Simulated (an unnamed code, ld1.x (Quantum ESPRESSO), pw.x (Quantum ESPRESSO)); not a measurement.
# From atom to crystal: TM potential for Sb

```json
{
 "Element": "antimony",
 "Generator": "ld1.x (Quantum ESPRESSO) 7.5",
 "Type": "norm-conserving Troullier–Martins (Kleinman–Bylander form)",
 "Functional": "PBE",
 "Relativity": "scalar-relativistic",
 "Frozen core": "[Kr]",
 "Valence charge": "15",
 "Reference configuration": "4d10 5s2 5p3",
 "Partial waves": "5p (bound): rc 2.00 bohr; 4d (bound): rc 1.65 bohr; 5s (bound): rc 1.80 bohr",
 "Local potential": "the s channel",
 "Core correction": "Bessel-smoothed model core inside 1.35 bohr"
}
```

Atomic tests: cutoffs needed: 90 Ry and 140 Ry (the cutoffs (Ry, on a coarse ladder) from which the occupation-weighted sum of valence levels, in a spherical-Bessel basis at the reference potential, stays within 10 and 1 mRy of its value at 400 Ry); ghost test: no extra level below or beside the all-electron valence levels (p, d, s, f tested) (spherical-Bessel basis up to 400 Ry, 20 bohr box); largest excitation error: -400 meV (all-electron minus pseudo) for 4d9 5s2 5p4, out of 7 test configurations.

Crystal test: bcc Sb in pw.x 7.5, no spin, 12³ k-points, Fermi–Dirac smearing 0.01 Ry, cutoffs 170/680 Ry. The reference is all-electron LAPW (unnamed code) with the same functional, mesh and smearing; V0 and B0 come from Birch–Murnaghan fits to the pressures at five volumes. Errors are pseudo minus all-electron; Δ is the rms difference of the E(V) curves that follow from these fits, minima aligned, over ±6 % about the mean V0. Mesh and smearing are coarse, so the numbers serve the comparison and aren't converged zero-temperature values; the lattice is a test structure that the element need not adopt.

All-electron: a0 = 3.792 Å (V0 = 27.25 Å³/atom), B0 = 60.7 GPa.

Question: How far does the potential miss the all-electron equation of state?

Answer: mean pressure error (GPa): +1.79; a0 (Å): 3.827; a0 error (%): +0.93; B0 error (%): -1.0; Δ (meV/atom): 10.2. This is a poor potential for the solid.

```
V (Å³/atom)  P all-electron (GPa)  P pseudo (GPa)
     25.918                  3.42            5.60
     26.600                  1.55            3.52
     27.282                 -0.06            1.70
     27.964                 -1.47            0.12
     28.646                 -2.70           -1.27
```

Question: At the middle volume, how do free energy and pressure move when the wave cutoff is lowered (ecutrho kept at four times it)?

Answer:

| cutoff (Ry) | shift of F (meV/atom) | shift of P (GPa) |
| --- | --- | --- |
| 76 | +275.8 | -15.56 |
| 102 | +41.0 | -0.10 |
| 136 | +10.0 | -0.26 |

The run at the middle volume (72 k-points, 6 iterations) took about 99 s on one core of a shared host (Neoverse-V1, 32 threads, 247 GiB, load 18).
